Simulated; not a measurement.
# Al₂O₃ (I4_1/amd)

These are results of DFT PBE, scalar-relativistic, plane waves, PAW, not measurements.

Plane waves to 420 eV, a k mesh through Γ of 4×4×4 on the computed 20-atom cell and Gaussian smearing (0.02 eV); no spin polarisation.

The structure is relaxed at this level of theory with its symmetry kept, and needn't be the ground state of this composition.

```xyz
20
Lattice="-7.4808 7.4808 4.5039 7.4808 -7.4808 4.5039 7.4808 7.4808 -4.5039" Properties=species:S:1:pos:R:3 pbc="T T T"
Al    0.0000   12.7293    0.3794
Al    0.0000    2.2322    0.3794
Al    2.2322    7.4808    2.6314
Al   -2.2322    7.4808    2.6314
Al    0.0000    5.2485    1.8726
Al    0.0000    9.7130    1.8726
Al    5.2485    7.4808    4.1245
Al   -5.2485    7.4808    4.1245
O     0.0000   11.2211    1.1260
O     6.0177    6.0177    4.5039
O    -6.0177    6.0177    4.5039
O     0.0000    3.7404    1.1260
O     6.0177   -6.0177    4.5039
O     1.4631    1.4631    0.0000
O     1.4631    6.0177    2.2520
O     1.4631    8.9438    2.2520
O     3.7404    7.4808    3.3779
O    -1.4631    6.0177    2.2520
O    -1.4631    8.9438    2.2520
O    -3.7404    7.4808    3.3779
```

- Space group: I4_1/amd (No. 141)
- Volume per atom: 50.41 Å³
- Formation energy from the elements' standard states (uncorrected): -2.393 eV/atom
- Kohn–Sham band gap: 3.68 eV
- Orbital (Löwdin) character of the top 1 eV of the valence band: O 2p 96 %
- Orbital (Löwdin) character of the lowest 1 eV of the conduction band: Al 3s 49 %, O 2s 14 %, Al 3p 11 %, unprojected 21 %

Another cell of Al2O3 relaxed alike, in R32, lies 176 meV/atom lower, so this cell isn't the stable form at this level.

The cell was found from a structure generator's guess, not taken from experiment. Kohn–Sham gaps at this level usually fall short of measured ones. Löwdin shares on free-atom orbitals overweight diffuse shells in the empty bands.

Wall-clock times, where recorded: PBE cell relaxation (2 runs, 5 to 20 atoms), 11 s to 1.7 min each; PBE single point (20 atoms), 2.8 min. They ran on one thread of AMD EPYC 9R45 (Zen 5) or Arm Neoverse V1. Launch command: `dft run input.yaml --threads 1 --pin off --max-ram 2560MiB --backend cpu --events-out ev --progress --plain --runs-dir out`. This isn't a like-for-like benchmark. The hosts were shared, so the times are rough. The program was a development build.
